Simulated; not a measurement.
Mg₂Cd₃O₅ and its competing phases

Theory: DFT PBE, scalar-relativistic, plane waves, PAW. All cells share a 420 eV cutoff and Γ-centred k meshes spaced at most about 0.3 Å⁻¹ (about 0.25 or finer for metals, 2π included). No spin polarisation.

The zero of energy is the elements' standard structures at the same level (O₂ as a molecule); no fitted shifts are applied.

All energies are static (0 K, no zero-point motion).

The competitors are the elements and 14 reference phases of this chemical system (from databases or known types, among them CdO, CdO2, Mg15Cd, Mg2Cd, Mg3Cd, Mg5Cd, Mg7Cd, MgCd), relaxed at the same level; other known phases may be missing.

The candidate was reached from: Mg and Cd ordered on rock salt sites.

```
CELL_PARAMETERS angstrom
-1.63013 1.63013 11.49366
1.63013 -1.63013 11.49366
1.63013 1.63013 -11.49366
ATOMIC_POSITIONS crystal
Mg 0.20443 0.20443 0.00000
Mg 0.79557 0.79557 0.00000
Cd 0.60647 0.60647 0.00000
Cd 0.39353 0.39353 0.00000
Cd 0.00000 0.00000 0.00000
O 0.70682 0.70682 0.00000
O 0.29318 0.29318 0.00000
O 0.88958 0.88958 0.00000
O 0.50000 0.50000 0.00000
O 0.11042 0.11042 0.00000
```

Question: Is it stable, and against what?

Answer: Not stable. Its formation energy is -1.605 eV/atom. The lowest competing mixture at this composition is this:

```csv
phase,space group,source,share of atoms,ΔE_f (eV/atom)
CdO,Fm-3m (No. 225),textbook type,0.6000,-1.010
MgO,Fm-3m (No. 225),Materials Project,0.4000,-2.685
```

The mixture lies at -1.680 eV/atom, and the candidate lies 75 meV/atom above it. The candidate matches no cell in the subsets of the Crystallography Open Database and the Materials Project at hand. It is metastable at best. Whether it is a true minimum wasn't tested by phonons.
